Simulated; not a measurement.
## ScInAg: reading a single point

```
Sc Ag In
1.0
     3.46607    6.11165    0.06950
    -3.55676    6.16401   -0.08172
     0.09265   -0.00432    4.36427
Sc Ag In
3 3 3
Cartesian
  0.3311 6.0069 2.0934
  -2.0043 8.7049 2.0447
  1.3733 9.7132 2.0350
  -1.5799 6.3283 4.2720
  2.5317 4.6343 0.2434
  2.6852 7.6147 4.2617
  -0.1212 8.2248 4.2240
  -0.1180 4.1266 4.2176
  0.0812 11.8427 2.2972
```

Method: LDA, no spin polarisation; PAW, plane waves to 420 eV, 3×3×4 (shifted by 0, 0.5, 0 steps) mesh, fermi-dirac occupations (width 0.1 eV), atoms fixed.

(1) What does the stress say?

(2) Which atom feels the largest force, and which way?

(3) Is it stable against the elements?

(4) What happens at the Fermi level?

Origin: a known structure type with other elements, at an estimated volume, so it need not be a known compound. Caveats: the k mesh is coarse if the cell is a metal; atoms or cell far from equilibrium.

## Answers

(1) The pressure is 0.0 GPa (compression positive), so with the atoms held at these fractions the cell is close to zero pressure; the forces are large, so a full relaxation may end otherwise. The principal stresses -4.0, 0.2, 3.6 GPa differ, so its shape would change too.

(2) The largest is on In9: 3.33 eV/Å, components (-1.23, 3.09, 0.07). It makes 169° with the line to a nearest neighbour, Sc3 at 2.50 Å, pointing away from it.

(3) -0.17 eV an atom against the elements' usual phases (free molecules for gases, crystals otherwise, with no correction for O₂ or N₂), so it is bound against them; other compounds may still compete. Relaxing would lower it.

(4) It is a metal, with about 6.6 states/eV a cell as the mean within 0.25 eV of the Fermi level, mostly Sc d (56 %) and In p (32 %).

The run behind this (9 atoms in its input) took 2.1 min of wall time on one thread (processor not recorded). The program was a development build.
